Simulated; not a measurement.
The elements of this relaxed trial crystal are hidden behind letters.

```
lattice vectors (Å)
   6.3674    0.0000    0.0000
   0.0000    6.3674    0.0000
   0.0000    0.0000   11.4666
fractional positions
X 0.5000 0.0000 0.1814
X 0.5000 0.0000 0.8186
X 0.0000 0.5000 0.8186
X 0.0000 0.5000 0.1814
Z 0.0000 0.0000 0.5000
Q 0.5000 0.5000 0.0000
```

All numbers below come from DFT PBE, scalar-relativistic, plane waves, PAW. Cutoff 420 eV, Γ-centred 6×6×4 mesh (6-atom cell), Gaussian smearing of 0.10 eV, no spin polarisation.

* Space group: P4/mmm (No. 123)
* Conventional cell: a = 6.367 Å, c = 11.467 Å
* Volume per atom: 77.48 Å³
* Density: 1.96 g/cm³
* Energy over the elements: +0.16 eV/atom
* Gap on the 6×6×4 mesh of the 6-atom cell: 0 eV (a metal)

Energies are uncorrected and count from the elements' standard states at the same level.

Task: X is an s-block element of period 5, Z is an s-block element of period 5 and Q is a p-block element of period 5. Which elements are they?

Result: X = Rb, Z = Sr, Q = Sn, so the formula is Rb4SrSn. Density times volume gives a mean mass of 1.96 × 77.48/1.6605 = 91.5 u per atom, and this set has 91.4 u. Among the elements that the hints allow, noble gases aside, only these give it. Rb has 2 Sn at 3.80 Å, 1 Rb at 4.16 Å, 4 Rb at 4.50 Å and 2 Sr at 4.85 Å; Sr has 8 Rb at 4.85 Å; around Sn lie 8 Rb at 3.80 Å.

A structure relaxed within its symmetry needn't be a true minimum. Another cell of Rb4SrSn relaxed alike, in P6/mmm, lies 93 meV/atom lower, so this cell isn't the stable form at this level.

Wall-clock times with 6 atoms in the input, where recorded: PBE single point, 5.5 s; PBE cell relaxation (3 runs), 78 s to 2.1 min each. They ran on one thread of Arm Neoverse V2. Launch command: `dft run input.yaml --threads 1 --pin off --max-ram 2560MiB --backend cpu --events-out ev --progress --plain --runs-dir out`. Each time covers all that its run computed. The hosts were shared with other jobs. The program was a development build.
